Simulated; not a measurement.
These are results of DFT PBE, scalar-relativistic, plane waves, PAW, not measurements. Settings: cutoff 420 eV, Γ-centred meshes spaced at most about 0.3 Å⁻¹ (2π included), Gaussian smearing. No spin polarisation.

Each guess is relaxed in cell and atoms at zero pressure, on a coarse mesh first where it starts far from rest and then on a converged one. The steps can't lower the symmetry of the start, but it can rise. Energies are static (0 K, no zero-point motion).

Two unrelaxed guesses for Te₃Pb₄Se:

A.

```
CELL_PARAMETERS angstrom
4.48940 0.00000 0.00000
0.00000 4.48940 0.00000
0.00000 0.00000 12.69793
ATOMIC_POSITIONS crystal
Te 0.00000 0.00000 0.00000
Te 0.50000 0.50000 0.25000
Te 0.50000 0.50000 0.75000
Pb 0.00000 0.00000 0.75000
Pb 0.50000 0.50000 0.00000
Pb 0.00000 0.00000 0.25000
Pb 0.50000 0.50000 0.50000
Se 0.00000 0.00000 0.50000
```

B.

```
CELL_PARAMETERS angstrom
6.34896 0.00000 0.00000
0.00000 6.34896 0.00000
0.00000 0.00000 6.34896
ATOMIC_POSITIONS crystal
Te 0.50000 0.50000 0.00000
Te 0.00000 0.50000 0.50000
Te 0.50000 0.00000 0.50000
Pb 0.00000 0.00000 0.50000
Pb 0.50000 0.00000 0.00000
Pb 0.00000 0.50000 0.00000
Pb 0.50000 0.50000 0.50000
Se 0.00000 0.00000 0.00000
```

Question: Do they relax into the same structure? If not, which is lower?

Answer: No. A ends lower, by 5 meV/atom. A: P4/mmm at 32.0 Å³/atom → P4/mmm at 34.2 Å³/atom; B: Pm-3m at 32.0 Å³/atom → Pm-3m at 34.2 Å³/atom. Counting Se or Te atoms around Pb (for each partner element, those within 1.25 times its shortest distance or 1.15 times the sum of covalent radii, where it is the nearest in units of that sum or under 1.3), the end of A and the end of B both have Pb 6. End of A. Conventional cell: a = 4.593 Å, c = 12.961 Å. Te on a site of symmetry 4/mmm is surrounded by 6 Pb at 3.25–3.35 Å; Pb on a site of symmetry 4mm has 1 Se at 3.13 Å and 5 Te at 3.25–3.35 Å; Se is surrounded by 6 Pb at 3.13–3.25 Å; 3 more sites not described. End of B. Conventional cell: a = 6.492 Å. Te is surrounded by 6 Pb at 3.25 Å; Pb on a site of symmetry 4/mmm has 2 Se at 3.25 Å and 4 Te at 3.25 Å; Se is surrounded by 6 Pb at 3.25 Å; 1 more site not described.

Ends held by symmetry can be saddle points. Neither end is the lowest form computed: that has Te and Se ordered on rock salt sites, space group Fmm2 (No. 42) and lies 4 meV/atom below the better end. These runs have no spin–orbit coupling, which can matter for Pb and Te. Some candidate types were left out of the draw beforehand, so a known form may be missing.
